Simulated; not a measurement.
## Li2ZrPdF6: input and output

Input file of the program:

```yaml
crystal:
  lattice:
    - [2.663773, 4.566202, -0.02743]
    - [-2.544188, 4.49716, -0.061618]
    - [0.03202, -0.048153, 4.929357]
  atoms:
    - { symbol: Zr, position: [0.013321, 0.985741, 0.981454] }
    - { symbol: F, position: [0.66487, 0.356866, 0.265078] }
    - { symbol: F, position: [0.040453, 0.643764, 0.266038] }
    - { symbol: F, position: [0.329509, 0.016038, 0.267122] }
    - { symbol: F, position: [0.984066, 0.356937, 0.772342] }
    - { symbol: F, position: [0.32038, 0.671898, 0.733567] }
    - { symbol: F, position: [0.693344, 0.98721, 0.773349] }
    - { symbol: Li, position: [0.327503, 0.336982, 0.456297] }
    - { symbol: Li, position: [0.704304, 0.656071, 0.522635] }
    - { symbol: Pd, position: [0.260683, 0.399752, 0.999168] }
kpoints:
  mp_grid: { grid: [4, 4, 4], shift: [0.0, 0.0, 0.0] }
magnetization:
  spin_polarized: false
scf:
  occupations: { method: fermi_dirac, width: 0.0395 }
  lower_state_search: "off"
  max_iter: 200
hamiltonian:
  pseudopotentials: { kind: paw }
  xc: pbe
basis:
  ecutwfc: 420
  fft_grid_basis: typed
output:
  forces: true
  stress: true
  eigenvalues: true
  populations: true
  elf: true
  write_potential: true
  volumetric_format: npy
  dos:
    e_range: [-12, 8]
    de: 0.05
    projected: { site_lists: { F: [F], Li: [Li], Pd: [Pd], Zr: [Zr] } }
checkpoint:
  read: saved_state
```

The saved state is an earlier solution for the same cell, perhaps on another mesh. 

Excerpt of what it printed:

```
Pseudopotentials: kind: paw
Pseudopotential: Zr, paw, valence charge 12, recommended cutoff 420 eV (normal), Zr.paw
Pseudopotential: F, paw, valence charge 7, recommended cutoff 420 eV (normal), F.paw
Pseudopotential: Li, paw, valence charge 3, recommended cutoff 420 eV (normal), Li.paw
Pseudopotential: Pd, paw, valence charge 18, recommended cutoff 420 eV (normal), Pd.paw
Functional definition: PBE
  exchange = pbe_x(kappa = kappa, mu = beta*pi^2/3)
  correlation = pbe_c(beta = beta)
Crystal: 10 atoms, lattice volume = 116.300 Å³
Basis set: ecut = 420 eV, 2273 PW (Γ), exchange–correlation on 72×72×72 points (8 copies of the dense FFT grid, shifted against one another)
Bands: 49, of which v1, the nominal top of the filled ones, is band 39 counted from 1 (38 counted from 0)
Symmetry: 1 space group operations
Space group: P1 (ITA 1), of the structure as read, at distance tolerance 4.9e-5 Å
k-points: 36 of 64 (time reversal used)
Initial density: read from a saved state, or passed on in memory by an earlier SCF of this step, an earlier step, the calling program or the single point that the run made first
Functional: x = pbe(κ = 0.804, μ = 0.2195), c = pbe(β = 0.0667)
SCF iter   1: F=—  Δρ=3.66e-3  dr2=1.12e-3
SCF iter   2: F=—  Δρ=1.88e-3  dr2=3.23e-4
SCF iter   3: F=—  Δρ=4.09e-4  dr2=2.35e-4
SCF iter   4: F=—  Δρ=1.29e-4  dr2=2.68e-5
SCF iter   5: F=—  Δρ=4.86e-5  dr2=2.15e-6
SCF iter   6: F=—  Δρ=1.43e-5  dr2=2.69e-7
SCF iter   7: F=-16421.7009 eV  Δρ=8.86e-6  dr2=5.60e-8
Free energy (F): -16421.7009 eV
Harris-Foulkes:  -16421.7009 eV  (|F-HF|=2.23e-8)
Internal energy: -16421.7008 eV  (E = F + TS)
E sigma→0 (E₀):  -16421.7008 eV
Entropy (-TS):    0.0000 eV (-0.003 meV/atom)
Fermi energy:    9.7923 eV
--- Forces (eV/Å), atoms counted from 1 ---
  atom   1  Zr     0.3832     1.2810     2.5434
  atom   2  F      1.4895     0.5757     0.2520
  atom   3  F     -7.8340     0.2751     7.7545
  atom   4  F      1.2453    -1.5613     1.0169
  atom   5  F     -1.3947    -4.5328    -3.4638
  atom   6  F     -0.1693     3.2084    -3.2773
  atom   7  F      0.2223    -0.6835    -1.0336
  atom   8  Li     0.5795     0.3637     0.8031
  atom   9  Li    -0.2335    -0.3978    -0.3336
  atom  10  Pd     5.7118     1.4715    -4.2614
--- Stress (GPa, compression-positive) ---
       16.4522       3.5414      -5.4069
        3.5414      14.6522       0.9399
       -5.4069       0.9399      31.2384
  P = ⅓ Tr σ = 20.7809 GPa (207.809 kbar)
--- Löwdin populations: 10 sites ---
  site symbol       q [e]
     0     Zr     10.5232
     1      F      7.6310
     2      F      7.5758
     3      F      7.6176
     4      F      7.5542
     5      F      7.5104
     6      F      7.4825
     7     Li      2.2789
     8     Li      2.2413
     9     Pd     17.1946
  spilling = 0.0050 (of n_electrons = 78.0000)
```

Absolute energies hang on the potentials; compare differences alone.

Origin: a cell with a point defect, so it need not be a known compound. Caveats: atoms or cell far from equilibrium.

Run time: the run behind this (10 atoms in its input) needed 26 s of wall time on 2 threads (processor not recorded). The program was a development build.
